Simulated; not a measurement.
**Energy ranking of Si₂Se structures**

All numbers below come from DFT PBE, scalar-relativistic, plane waves, PAW. Settings: cutoff 420 eV, Γ-centred meshes spaced at most about 0.3 Å⁻¹, and about 0.25 Å⁻¹ or finer for metals (2π included), Gaussian smearing. No spin polarisation.

Formation energies are uncorrected and refer to the elements' standard structures at the same level.

These are static total energies at zero pressure. The comparison covers the computed candidates alone. The k mesh leaves some 4 meV/atom of noise in the energy of each metallic cell. No dispersion correction is applied, so the spacing and binding between layers, chains or molecules are poorly described (Cm, Pm), and this can change margins and order among such cells. Kohn–Sham gaps at this level usually fall short of measured ones. The reference form of Se is held partly by dispersion forces, which this level lacks.

Invented guesses were relaxed alike, and ends that match in structure were merged. ΔE counts from the first row. Coordination counts Se atoms around Si (those within 1.25 times the shortest such distance or 1.15 times the sum of covalent radii; a plus sign parts nearer from farther groups; the shortest distance is added where it is long for a bond; a slash parts the counts of unlike sites). The ends were matched against large subsets of the Crystallography Open Database and the Materials Project, so a missing match doesn't prove that a structure is unreported.

```tsv
#	reached from	type and space group	atoms	Å³/atom	coordination	ΔE (meV/atom)	gap on mesh (eV)	in databases
1	a relaxed cell, shaken at random and relaxed again	C2/m (No. 12)	6	20.7	Si 1/2+1	0	0.00	no match
2	a relaxed cell, shaken at random and relaxed again	Cm (No. 8)	6	27.7	Si 1/2/5+3 from 3.8 Å	47	0.51	no match
3	a relaxed cell, shaken at random and relaxed again	Pm (No. 6)	6	24.9	Si 3/7 from 3.8 Å	157	0.21	no match
4	PrGa2 type (P6/mmm)	AlB2, P6/mmm (No. 191)	3	19.2	Si 6 from 3.1 Å	319	0.00	no match
5	Pb2Au type (I4/mcm), changed on relaxing	P4/mmm (No. 123)	3	19.3	Si 4 from 2.9 Å	329	0.00	no match
6	P2Ru type (Pnnm)	anti-marcasite, Pnnm (No. 58)	6	19.4	Si 3	500	0.00	no match
7	4-, 6-connected net, elements by coordination	P-6m2 (No. 187)	3	19.6	Si 3	535	0.00	no match
8	Er2In type (P6_3/mmc)	P6_3/mmc (No. 194)	6	18.1	Si 5/6 from 3.1 Å	551	0.00	no match
9	ErIr2 type (Fd-3m)	Fd-3m (No. 227)	6	17.5	Si 6 from 3.1 Å	589	0.00	no match
10	random cell	P4_2/mmc (No. 131)	6	33.6	Si 2	803	0.00	no match
11	random cell	cuprite, Pn-3m (No. 224)	6	30.2	Si 2	1206	0.00	no match
```

The lowest: Space group C2/m (No. 12), monoclinic, a = 6.970 Å, b = 3.723 Å, c = 9.906 Å, β = 104.6°. Si on its first site has 3 Si at 2.42–2.52 Å, 2 Se at 2.58 Å and 1 Se at 3.18 Å; around Si on its second site lie 3 Si at 2.34–2.41 Å and 1 Se at 2.37 Å; around Se lie 1 Si at 2.37 Å and 2 Si at 2.58 Å. Its energy over the elements is +0.05 eV/atom. A positive value: parting into the elements would lower its energy. An observed structure of this formula, if there is one, may be missing.

```
Si Se
1.0
     3.48501   -1.86141    0.00000
     3.48501    1.86141    0.00000
    -2.49210    0.00000    9.58708
Si Se
4 2
Direct
  0.32437 0.32437 0.44374
  0.32151 0.32151 0.96016
  0.67563 0.67563 0.55626
  0.67849 0.67849 0.03984
  0.87140 0.87140 0.27399
  0.12860 0.12860 0.72601
```

The second: Space group Cm (No. 8), monoclinic, a = 13.219 Å, b = 3.609 Å, c = 6.996 Å, β = 95.3°. Si on its first site is surrounded by 2 Se at 2.35 Å and 2 Si at 2.38–2.45 Å; Si on its second site is surrounded by 3 Si at 2.37–2.38 Å, 1 Se at 2.51 Å and 2 Si at 2.95 Å; Si on its third site is surrounded by 2 Si at 2.38–2.45 Å, 2 Se at 2.42 Å and 2 Si at 2.95 Å; Se on its first site is surrounded by 3 Si at 2.42–2.51 Å; 2 more sites not described. Counting Se atoms around Si, the first has Si 1/2+1 and the second has Si 1/2/5+3 from 3.8 Å. The first and the second both hold Si–Si nets. Shaken at random and relaxed again, row 4 falls into row 1, 0.32 eV/atom lower, so it is a saddle point or a shallow minimum. Shaken at random and relaxed again, row 6 falls into row 2, 0.45 eV/atom lower, so it is a saddle point or a shallow minimum. Shaken at random and relaxed again, row 7 falls into row 3, 0.38 eV/atom lower, so it is a saddle point or a shallow minimum. Cells without such a test can be saddle points.

```cif
data_structure
_symmetry_space_group_name_H-M 'Cm'
_symmetry_Int_Tables_number 8
_cell_length_a 13.2195
_cell_length_b 3.6088
_cell_length_c 6.9957
_cell_angle_alpha 90.000
_cell_angle_beta 95.347
_cell_angle_gamma 90.000
_cell_volume 332.29
loop_
_atom_site_label
_atom_site_type_symbol
_atom_site_symmetry_multiplicity
_atom_site_Wyckoff_symbol
_atom_site_fract_x
_atom_site_fract_y
_atom_site_fract_z
_atom_site_occupancy
Si1 Si 2 a 0.16347 0.00000 0.96924 1
Si2 Si 2 a 0.00271 0.00000 0.78564 1
Si3 Si 2 a 0.33791 0.00000 0.87870 1
Si4 Si 2 a 0.43003 0.00000 0.60172 1
Se1 Se 2 a 0.40789 0.50000 0.08101 1
Se2 Se 2 a 0.15639 0.50000 0.18369 1
```

Some structure types and database cells were kept out of the candidates from the start, so a known form may be missing.
